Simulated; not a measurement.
Level of theory: DFT PBE, scalar-relativistic, plane waves, PAW. All cells share a 420 eV cutoff and Γ-centred k meshes spaced about 0.3 Å⁻¹ or finer (0.25 for metals, 2π included). These runs have no spin polarisation.

All energies are static (0 K, no zero-point motion).

Compare these two cells of Rh2S3, each relaxed at this level.

A.

```
CELL_PARAMETERS angstrom
3.45705 0.00000 0.00000
-1.72853 2.99390 0.00000
0.00000 0.00000 18.72464
ATOMIC_POSITIONS crystal
Rh 0.33333 0.66667 0.33129
Rh 0.66667 0.33333 0.83129
Rh 0.66667 0.33333 0.66871
Rh 0.33333 0.66667 0.16871
S 0.33333 0.66667 0.60493
S 0.66667 0.33333 0.10493
S 0.66667 0.33333 0.39507
S 0.33333 0.66667 0.89507
S 0.00000 0.00000 0.25000
S 0.00000 0.00000 0.75000
```

B.

```
CELL_PARAMETERS angstrom
3.55597 0.00000 0.00000
0.00000 3.55597 0.00000
0.00000 0.00000 15.70183
ATOMIC_POSITIONS crystal
Rh 0.00000 0.50000 0.64964
Rh 0.50000 0.00000 0.14964
Rh 0.00000 0.50000 0.35036
Rh 0.50000 0.00000 0.85036
S 0.00000 0.00000 0.43581
S 0.00000 0.00000 0.93581
S 0.00000 0.00000 0.56419
S 0.00000 0.00000 0.06419
S 0.00000 0.00000 0.25000
S 0.00000 0.00000 0.75000
```

Question: Which is lower in energy, and by how much?

Answer: A is lower, by 0.31 eV/atom. A has space group P6_3/mmc (No. 194), 19.4 Å³/atom and a gap of 0.28 eV on its mesh; B has space group P4_2/mmc (No. 131), 19.9 Å³/atom and no gap. Counting S atoms around Rh (those within 1.25 times the shortest such distance or 1.15 times the sum of covalent radii), A has Rh 6 and B has Rh 4. B holds S–S pairs (shortest 2.02 Å); in A the shortest S–S distance is 3.37 Å. In A, Rh has 3 S at 2.33 Å and 3 S at 2.51 Å; S on a site of symmetry 3m has 3 Rh at 2.33 Å; around S on a site of symmetry -6m2 lie 6 Rh at 2.51 Å. In B, around Rh lie 2 S at 2.23 Å and 2 S at 2.38 Å; around S on a site of symmetry 2mm lie 1 S at 2.02 Å and 2 Rh at 2.23 Å; S on a site of symmetry -4m2 is surrounded by 4 Rh at 2.38 Å. Both come from trial cells of a structure search. The part of the Crystallography Open Database at hand lists Rh2S3 in space group No. 60, which no cell shown has.

No dispersion correction is applied, so the spacing and binding between layers, chains or molecules are poorly described (P6_3/mmc), and this can change margins and order among such cells. Kohn–Sham gaps at this level usually fall short of measured ones. Trial moments fell under 0.15 μB along the way in P4_2/mmc; another start might hold them. Small gaps are read on the mesh alone, and bands can cross between its points. With atoms moved at random, A came back. B had no clear such test and can be a saddle point.

Wall time of the runs, where recorded: PBE cell relaxation (3 runs, 10 atoms), 91 s to 3.7 min each on one thread; PBE phonon run, 7.8 min on 3 threads. They ran on Intel Xeon Platinum 8259CL (Skylake/Cascade Lake). Launch command of the longest: `dft run input.yaml --threads 3 --pin off --max-ram 7680MiB --backend cpu --events-out ev --progress --plain --runs-dir out`. This isn't a like-for-like benchmark. The hosts were shared with other jobs. The program was a development build.
